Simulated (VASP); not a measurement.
# Sc2C (Fm-3m) in VASP: a run that goes wrong, beside a sound one

A flawed run on Sc2C and a sound one for comparison.

Program: VASP 6.6.1. These are calculated values, not measurements. Logs are shortened: lines on timing, memory, paths and dates and some standing lists are left out, and cuts for length are marked.

### 1 Starting point

It takes space group Fm-3m (No. 225, cubic). Conventional cell: a = 5.642 Å, b = 5.642 Å, c = 5.642 Å, α = 90.00°, β = 90.00°, γ = 90.00°. Sc (site symmetry -43m) has 4 C at 2.44 Å as nearest neighbours. Around C (site symmetry m-3m) lie 8 Sc at 2.44 Å.

The cell was built by a generator and needn't be a form met in nature.

### 2 A run with an altered input

Input file INCAR:

```
PREC     = Normal         # precision mode
ENCUT    = 180            # plane-wave cutoff, eV
EDIFF    = 1E-7           # SCF threshold, eV
ISMEAR   = -1             # smearing method
SIGMA    = 0.05           # smearing width, eV
LREAL    = F              # projectors in reciprocal space
LASPH    = T              # aspherical terms in the spheres
NELM     = 74             # most SCF steps
ALGO     = Normal         # electronic algorithm
ISIF     = 3              # what is computed and relaxed
LWAVE    = F              # write WAVECAR
LCHARG   = F              # write CHGCAR
GGA      = PS             # functional
IBRION   = 2              # ionic algorithm
NSW      = 30             # ionic steps
EDIFFG   = -0.005         # ionic threshold
```

Input file KPOINTS:

```
regular mesh
0
Gamma
  8 8 8
```

Input file POSCAR:

```
Sc2C
1.0
    0.0000000000      2.8209500000      2.8209500000
    2.8209500000      0.0000000000      2.8209500000
    2.8209500000      2.8209500000      0.0000000000
Sc C
2 1
Direct
    0.7500000000      0.7500000000      0.7500000000
    0.2500000000      0.2500000000      0.2500000000
    0.0000000000      0.0000000000      0.0000000000
```

Potentials or basis: VASP PAW PBE potentials, release 64 (Sc_sv, C).

Started as:

```bash
$ cat potpaw_PBE.64/Sc_sv/POTCAR potpaw_PBE.64/C/POTCAR > POTCAR
$ mpirun -np 1 vasp_std > vasp.out
```

OUTCAR:

```text
PREC = Normal
   ENCUT = 180
   EDIFF = 1E-7
   ISMEAR = -1
   LREAL = F
   LASPH = T
   NELM = 74
   ISIF = 3
   GGA = PS
   IBRION = 2
   NSW = 30
   EDIFFG = -0.005

 ion  position               nearest neighbor table
   1  0.750  0.750  0.750-   3 2.44   3 2.44   3 2.44   3 2.44   2 2.82   2 2.82   2 2.82   2 2.82
                             2 2.82   2 2.82
   2  0.250  0.250  0.250-   3 2.44   3 2.44   3 2.44   3 2.44   1 2.82   1 2.82   1 2.82   1 2.82
[... 834 lines left out ...]

  energy without entropy =      -24.65062732  energy(sigma->0) =      -24.65624217

 E-fermi :   6.8121     XC(G=0): -12.1753

 val. band max:        6.6649371318   @ k =   0.2500   0.0000   0.0000
 cond. band min:       6.8192276052   @ k =   0.3750   0.2500   0.0000
 fundamental gap:      0.1542904734
 Fermi energy:         6.8121214581

 k-point     1 :       0.0000    0.0000    0.0000
  band No.  band energies     occupation
      1     -41.8021      2.00000
      2     -41.1997      2.00000
      3     -20.8172      2.00000
      4     -20.8172      2.00000
      5     -20.8171      2.00000
      6     -19.8736      2.00000
[... 501 lines left out ...]
  FREE ENERGIE OF THE ION-ELECTRON SYSTEM (eV)
  ---------------------------------------------------
  free  energy   TOTEN  =       -24.6618570302 eV

  energy  without entropy=      -24.6506273157  energy(sigma->0) =      -24.65624217

 reached required accuracy - stopping structural energy minimisation
```

OSZICAR:

```text
N       E                     dE             d eps       ncg     rms          rms(c)
DAV:   1     0.142951935060E+03    0.14295E+03   -0.91284E+03  1170   0.757E+02
DAV:   2    -0.185093932358E+02   -0.16146E+03   -0.16001E+03  1092   0.354E+02
DAV:   3    -0.273332170999E+02   -0.88238E+01   -0.86664E+01  1367   0.644E+01
[... 67 lines left out ...]
DAV:   8    -0.246618584357E+02    0.27753E-06   -0.33477E-07   913   0.460E-03    0.134E-02
DAV:   9    -0.246618579808E+02    0.45496E-06   -0.29358E-07   935   0.364E-03    0.111E-02
DAV:  10    -0.246618572710E+02    0.70974E-06   -0.12801E-06  1048   0.740E-03    0.504E-03
DAV:  11    -0.246618570985E+02    0.17247E-06   -0.24969E-07   823   0.342E-03    0.237E-03
DAV:  12    -0.246618570302E+02    0.68347E-07   -0.65964E-08   556   0.217E-03
   5 F= -.24661857E+02 E0= -.24656242E+02  d E =-.118692E+01
```

CONTCAR:

```text
Sc2C
   1.00000000000000
     0.0000000000000000    2.6555071405458595    2.6555071405458595
     2.6555071405458595   -0.0000000000000000    2.6555071405458595
     2.6555071405458595    2.6555071405458595    0.0000000000000000
  Sc              C
     2     1
Direct
     0.7500000000000000    0.7500000000000000    0.7500000000000000
     0.2500000000000000    0.2500000000000000    0.2500000000000000
     0.0000000000000000    0.0000000000000000    0.0000000000000000

  0.00000000E+00  0.00000000E+00  0.00000000E+00
  0.00000000E+00  0.00000000E+00  0.00000000E+00
  0.00000000E+00  0.00000000E+00  0.00000000E+00
```

Wall time 24 s (1 thread of Intel Xeon Platinum 8488C (Sapphire Rapids), shared host); peak memory 0.11 GiB.

Self-consistency was reached. What is wrong with the input: cell relaxed at a low cutoff (ENCUT = 180; PREC = Normal). The program ran through all the same, so the numbers look like a result but aren't the crystal's properties.

### 3 Relaxation of cell and atoms, PBEsol

Input file INCAR:

```
SYSTEM = Sc2C
PREC = Accurate ; ENCUT = 600
EDIFF = 1E-7 ; ISMEAR = -1
SIGMA = 0.05 ; LREAL = .FALSE.
LASPH = .TRUE. ; NELM = 100
ALGO = Normal ; ISIF = 3
LWAVE = .FALSE. ; LCHARG = .FALSE.
GGA = PS ; IBRION = 2
NSW = 40 ; EDIFFG = -0.005
```

Input file KPOINTS:

```
Automatic mesh
0
G
  8 8 8
  0 0 0
```

POSCAR is that of step 2.

Potentials or basis: VASP PAW PBE potentials, release 64 (Sc_sv, C).

Started as:

```bash
$ cat potpaw_PBE.64/Sc_sv/POTCAR potpaw_PBE.64/C/POTCAR > POTCAR
$ mpirun -np 1 vasp_std > vasp.out
```

It took 61 s on 1 thread of Intel Xeon Platinum 8488C (Sapphire Rapids), shared host; peak memory 0.2 GiB.

The run converged. Its results:

* Free energy: -23.6868 eV
* Relaxed volume: 14.53 Å³/atom
* Relaxed cell: a = 3.950 Å, b = 3.950 Å, c = 3.950 Å, α = 60.00°, β = 60.00°, γ = 60.00°
* Space group after relaxing (to 0.05 Å): Fm-3m (No. 225)
* Energy gained by relaxing: 4.9 meV/atom
* Ionic steps: 3
* Pressure after relaxing: 0.0 GPa
* Band gap on the k mesh: none (metal or under the smearing width)

Step by step:
```
step  energy change (eV)  largest force (eV/Å)  pressure (GPa)  volume (Å³)
   1              0.0000                0.0000           -3.55        44.90
   2             -0.0087                0.0000            2.48        42.78
   3             -0.0148                0.0000            0.00        43.59
```

Final structure:
```cif
data_structure
_symmetry_space_group_name_H-M 'P 1'
_symmetry_Int_Tables_number 1
_cell_length_a 3.9504
_cell_length_b 3.9504
_cell_length_c 3.9504
_cell_angle_alpha 60.000
_cell_angle_beta 60.000
_cell_angle_gamma 60.000
_cell_volume 43.59
loop_
_atom_site_label
_atom_site_type_symbol
_atom_site_fract_x
_atom_site_fract_y
_atom_site_fract_z
_atom_site_occupancy
Sc1 Sc 0.75000 0.75000 0.75000 1
Sc2 Sc 0.25000 0.25000 0.25000 1
C1 C 0.00000 0.00000 0.00000 1
```

Levels at points of the mesh, in eV from the Fermi level:
```csv
k point,band 10,band 11,band 12,band 13,band 14,band 15,band 16,band 17
"(0.00, 0.00, 0.00)",-3.48,-3.48,-3.48,-0.69,-0.69,0.90,4.67,4.67
"(0.50, 0.00, 0.00)",-3.84,-2.46,-2.46,1.06,1.06,1.22,2.41,2.41
"(0.50, 0.50, 0.00)",-4.20,-1.64,-1.64,-1.52,0.19,0.37,3.03,3.03
```

Caveat: the PAW data sets were made with another functional, which shifts forces and pressure a little.
